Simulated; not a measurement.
## Structure optimisation: lanthanum, A15

All numbers below come from DFT, PBE, plane waves (420 eV) with PAW, scalar-relativistic.

k-point mesh 4×4×4, Fermi-Dirac smearing 0.1 eV, no spin polarisation. Cell and atoms relax.

Starting structure:

```yaml
crystal:
  lattice:
    - [6.6892978819, 0.0, 0.0]
    - [0.0, 6.6892978819, 0.0]
    - [0.0, 0.0, 6.6892978819]
  atoms:
    - { symbol: La, position: [0.0, 0.0, 0.0] }
    - { symbol: La, position: [0.5, 0.5, 0.5] }
    - { symbol: La, position: [0.25, 0.0, 0.5] }
    - { symbol: La, position: [0.75, 0.0, 0.5] }
    - { symbol: La, position: [0.5, 0.25, 0.0] }
    - { symbol: La, position: [0.5, 0.75, 0.0] }
    - { symbol: La, position: [0.0, 0.5, 0.25] }
    - { symbol: La, position: [0.0, 0.5, 0.75] }
hamiltonian:
  xc: pbe
  pseudopotentials:
    kind: paw
    paw:
      La: "pseudopotentials/La.paw"
basis:
  ecutwfc: 420
  fft_grid_basis: typed
kpoints:
  mp_grid: { grid: [4, 4, 4], shift: [0, 0, 0] }
magnetization:
  spin_polarized: false
scf:
  occupations: { method: fermi_dirac, width: 0.1 }
relax:
  max_steps: 60
  f_tol: 0.01
  cell: {}
```

Q: The pressure at the start is -0.4 GPa. By how much does the volume change?

A: From 37.42 to 36.88 Å³ per atom, -1.4 %. The final cell has a = 6.657 Å.

Q: How much energy does the relaxation gain?

A: 0.6 meV per atom.

Path of the relaxation (the plane waves are chosen anew near the end, which can shift the energy a little):

| step | E − E(final) (meV/atom) | V (Å³/atom) | P (GPa) | max force (eV/Å) |
| --- | --- | --- | --- | --- |
| 0 | 0.60 | 37.416 | -0.36 | 0.000 |
| 1 | 0.03 | 37.019 | -0.09 | 0.000 |
| 2 | -0.01 | 36.879 | 0.00 | 0.000 |
| 3 | 0.00 | 36.879 | 0.00 | 0.000 |

Cost: the PBE relaxation behind this (8 atoms in its input) took 54 s (wall time) on 2 threads (processor not recorded). The program was a development build.
